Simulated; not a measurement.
Level of theory: DFT PBE, scalar-relativistic, plane waves, PAW. All cells share a 420 eV cutoff and Γ-centred k meshes spaced at most about 0.3 Å⁻¹ (about 0.25 or finer for metals, 2π included). No spin polarisation.

These are static total energies at zero pressure.

Question: Order these relaxed structures of Ca3Zr3N2 by energy, lowest first, with the energy over the lowest of them.
A. Space group P4/mmm (No. 123), tetragonal, a = 3.294 Å, c = 15.871 Å. Ca on a site of symmetry 4mm has 1 N at 2.47 Å, 4 Ca at 3.29 Å and 4 Zr at 3.46 Å; Ca on a site of symmetry 4/mmm is surrounded by 4 Ca at 3.29 Å; Zr on a site of symmetry 4/mmm has 2 N at 2.31 Å and 12 Zr at 3.21–3.29 Å; N has 5 Zr at 2.31–2.33 Å and 1 Ca at 2.47 Å; 1 more site not described.
B. Space group P-3m1 (No. 164), trigonal, a = 3.453 Å, c = 17.299 Å. Ca on a site of symmetry 3m has 6 Ca at 3.45 Å, 3 Zr at 3.59 Å, 3 Ca at 3.87 Å and 1 N at 3.99 Å; Ca on a site of symmetry -3m has 6 Ca at 3.45 Å and 6 Ca at 3.87 Å; Zr on a site of symmetry -3m is surrounded by 6 N at 2.40 Å, 6 Zr at 3.09 Å and 6 Zr at 3.45 Å; around N lie 3 Zr at 2.24 Å, 3 Zr at 2.40 Å, 9 N at 3.34–3.45 Å, 1 Zr at 3.70 Å and 1 Ca at 3.99 Å; 1 more site not described.
C. Space group P-3m1 (No. 164), trigonal, a = 3.374 Å, c = 17.412 Å. Ca on a site of symmetry 3m is surrounded by 3 N at 2.45 Å, 3 Zr at 3.28 Å, 6 Ca at 3.37 Å and 3 Ca at 3.92 Å; Ca on a site of symmetry -3m is surrounded by 6 Ca at 3.37 Å and 6 Ca at 3.92 Å; around Zr on a site of symmetry 3m lie 3 N at 2.27 Å, 3 Ca at 3.28 Å and 9 Zr at 3.30–3.37 Å; around N lie 3 Zr at 2.27 Å, 3 Ca at 2.45 Å, 6 N at 3.37 Å and 1 Zr at 3.83 Å; 1 more site not described.

Answer: B (0 meV/atom), A (21 meV/atom), C (94 meV/atom). Counting Ca or Zr atoms around N (for each partner element, those within 1.25 times its shortest distance or 1.15 times the sum of covalent radii, where it is the nearest in units of that sum or under 1.3): B has N 6; A has N 6; C has N 6. All come from invented guesses.

For metals, differences of a few meV/atom aren't resolved. Cells relaxed within their symmetry can be saddle points. Some structure types and database cells were kept out of the candidates from the start, so a known form may be missing.
